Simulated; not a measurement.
## An Al vacancy in wurtzite AlN, 95 atoms, charge −3

All numbers come from an electronic-structure code (PAW, plane waves, no spin–orbit coupling) at the single k point (¼, ¼, ¼) without its symmetry partners. The atoms were relaxed with PBEsol in a fixed cell; other functionals are single points on those atoms unless said otherwise. The valence top and gap of the host come from its small cell on a dense mesh, with the band extrema sought between the mesh points, lined up by the mean potential, PBEsol gap 4.09 eV, HSE06 gap 5.54 eV. The charge correction uses an assumed dielectric constant of 8.5.

Cell: a = 9.341 Å, b = 10.787 Å, c = 9.967 Å, α = 90.00°, β = 90.00°, γ = 90.00°.

Nearest atoms after relaxation, from the placed atom (for vacancies from the middle of the vacant sites): N at 2.08 Å, N at 2.08 Å, N at 2.11 Å, N at 2.22 Å, Al at 3.03 Å, Al at 3.03 Å, Al at 3.03 Å, Al at 3.04 Å.

Chemical potentials μ are those of reference phases of the elements at zero temperature by the same functional (the usual solids, diamond for C, grey Sn, and the molecules H2, N2, O2, F2, Cl2, Br2 and S8).

```csv
functional,E(defect) − E(host) − Σ nμ + q·E_VBM (eV),monopole (eV),alignment (eV),formation energy at E_F = VBM (eV),moment (μB),"wall time, shared host"
PBEsol,11.98,2.15,0.46,14.59,0 (no spin),3.9 s on NVIDIA GB200 (relaxation)
HSE06,14.67,2.15,0.51,17.33,0 (no spin),14 s on NVIDIA GB200
```

HSE06 one-electron levels near the gap (the ten most localised at most), from the host's valence top, not corrected for the charge's images:

| level (eV) | spin | filling | atoms sharing it | element of the atom with most weight |
| --- | --- | --- | --- | --- |
| -0.24 | both | 2.00 | 20.1 | N |
| -0.14 | both | 2.00 | 21.3 | N |
| 0.31 | both | 2.00 | 10.7 | N |
| 1.14 | both | 2.00 | 6.7 | N |
| 1.20 | both | 2.00 | 3.9 | N |
| 1.40 | both | 2.00 | 4.8 | N |

All elements are taken at their own reference at once; growth conditions shift these energies, within the limits that competing phases set.

One k point and a cell of this size can leave errors of several tenths of an eV in such numbers.
